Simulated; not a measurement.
# Spin–orbit splittings in SbAs

```
As Sb
1.0
     0.00000    3.27498    3.27498
     3.27498    0.00000    3.27498
     3.27498    3.27498    0.00000
As Sb
1 1
Direct
  0.00000 0.00000 0.00000
  0.25000 0.25000 0.25000
```

Atom numbers follow the list: As1, Sb2.

The conventional cell has a = 6.550 Å, b = 6.550 Å, c = 6.550 Å, α = 90.00°, β = 90.00°, γ = 90.00°. Around As (atom 1) lie 4 Sb at 2.84 Å. Around Sb (atom 2) lie 4 As at 2.84 Å.

The cell was built from the zincblende type and relaxed in the same program, and has space group F-43m; it needn't be a known or the stable phase.

All numbers are computed: DFT, PBE, all-electron LAPW, scalar-relativistic; DFT, PBE, all-electron LAPW, Dirac equation with spin-orbit coupling.

Settings: a Γ-centred 9×9×9 k mesh, Fermi–Dirac smearing of 0.05 eV, basis error target 0.25 meV/atom, no spin polarisation.

Levels between -4 and 3 eV, each run counted from its own valence-band top where it has a gap, else its Fermi level. Scalar levels are listed once for both spins; with the coupling every spinor state is counted. Levels near the edges of the range can cross them.

Q: At Γ (0.000, 0.000, 0.000) the scalar-relativistic levels are -1.86 (×3), 0.71 (×3). What are they with spin–orbit coupling?

A: -2.19 (×2), -1.72 (×4), 0.36 (×2), 0.87 (×4).

Q: At K (-0.375, 0.000, 0.375) the scalar-relativistic levels are -3.36, -0.46, 1.29. What are they with spin–orbit coupling?

A: -3.37, -3.35, -0.49, -0.45, 1.24, 1.31.

Q: At X (-0.500, -0.500, 0.000) the scalar-relativistic levels are -3.61 (×2), -0.58, -0.38. What are they with spin–orbit coupling?

A: -3.69 (×2), -3.57 (×2), -0.59 (×2), -0.38 (×2).

Of two timed runs behind this (inputs of 2 atoms), the shorter took 48 s of wall time and the longer 2.2 min, on one thread (processor not recorded). The program was a development build.
